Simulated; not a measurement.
Li started on an As site next to As started in the widest void in zincblende GaAs, 65 atoms, charge 0

All numbers come from an electronic-structure code (PAW, plane waves, no spin–orbit coupling) at the single k point (¼, ¼, ¼) without its symmetry partners. The atoms were relaxed with PBEsol in a fixed cell; other functionals are single points on those atoms unless said otherwise. The valence top and gap of the host come from its small cell on a dense mesh, with the band extrema sought between the mesh points, lined up by the mean potential, PBEsol gap 0.42 eV, r²SCAN gap 0.99 eV.

Cell: a = 11.320 Å, b = 11.320 Å, c = 11.320 Å, α = 90.00°, β = 90.00°, γ = 90.00°.

Nearest atoms after relaxation, from the placed atom (for vacancies from the middle of the vacant sites): Ga at 2.58 Å, Ga at 2.58 Å, Ga at 2.58 Å, Ga at 2.58 Å, As at 2.82 Å, As at 2.82 Å, As at 2.82 Å, As at 2.82 Å.

Chemical potentials μ are those of reference phases of the elements at zero temperature by the same functional (the usual solids, diamond for C, grey Sn, and the molecules H2, N2, O2, F2, Cl2, Br2 and S8).

| functional | E(defect) − E(host) − Σ nμ + q·E_VBM (eV) | monopole (eV) | alignment (eV) | formation energy at E_F = VBM (eV) | moment (μB) | wall time, shared host |
| --- | --- | --- | --- | --- | --- | --- |
| PBEsol | 0.22 | 0.00 | 0.00 | 0.22 | 0.7 | 28 s on NVIDIA GB200 (relaxation) |

Question: Estimate the formation energy and moment that r²SCAN gives on these atoms.

Answer: 0.59 eV at E_F = VBM, moment 1.0 μB.

r²SCAN one-electron levels near the gap (the ten most localised at most), from the host's valence top:

```
level (eV)  spin  filling  atoms sharing it  element of the atom with most weight
     -0.24  down     1.00              53.3                                spread
     -0.24    up     1.00              53.4                                spread
     -0.23  down     1.00              53.3                                spread
     -0.23    up     1.00              53.4                                spread
```

All elements are taken at their own reference at once; growth conditions shift these energies, within the limits that competing phases set.

One k point and a cell of this size can leave errors of several tenths of an eV in such numbers.
